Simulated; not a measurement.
**Structure optimisation: zinc, fcc**

These are results of DFT, PBEsol, plane waves (420 eV) with PAW, scalar-relativistic, not measurements. The PAW files were generated under PBE, with cores re-solved for the functional.

k-point mesh 14×14×14, Fermi-Dirac smearing 0.1 eV, no spin polarisation. Cell and atoms relax.

Starting structure:

```xyz
1
Lattice="0.0000 1.9665 1.9665 1.9665 0.0000 1.9665 1.9665 1.9665 0.0000" Properties=species:S:1:pos:R:3 pbc="T T T"
Zn    0.0000    0.0000    0.0000
```

Q: What cell does the relaxation end in?

A: Fm-3m with a = 3.843 Å; 14.19 Å³ per atom against 15.21 at the start (-6.7 %).

Q: How much energy does the relaxation gain?

A: 17.7 meV per atom.

Path of the relaxation (the plane waves are chosen anew near the end, which can shift the energy a little):

| step | E − E(final) (meV/atom) | V (Å³/atom) | P (GPa) | max force (eV/Å) |
| --- | --- | --- | --- | --- |
| 0 | 17.67 | 15.211 | -5.12 | 0.000 |
| 1 | 0.67 | 14.430 | -1.42 | 0.000 |
| 2 | -0.60 | 14.151 | 0.23 | 0.000 |
| 3 | -0.60 | 14.189 | -0.01 | 0.000 |
| 4 | 0.00 | 14.189 | -0.04 | 0.000 |

Run time: the PBEsol relaxation behind this took 3.6 s (wall time) on 2 threads of Intel Xeon Platinum 8488C (Sapphire Rapids). The host was shared with other jobs. The program was a development build.
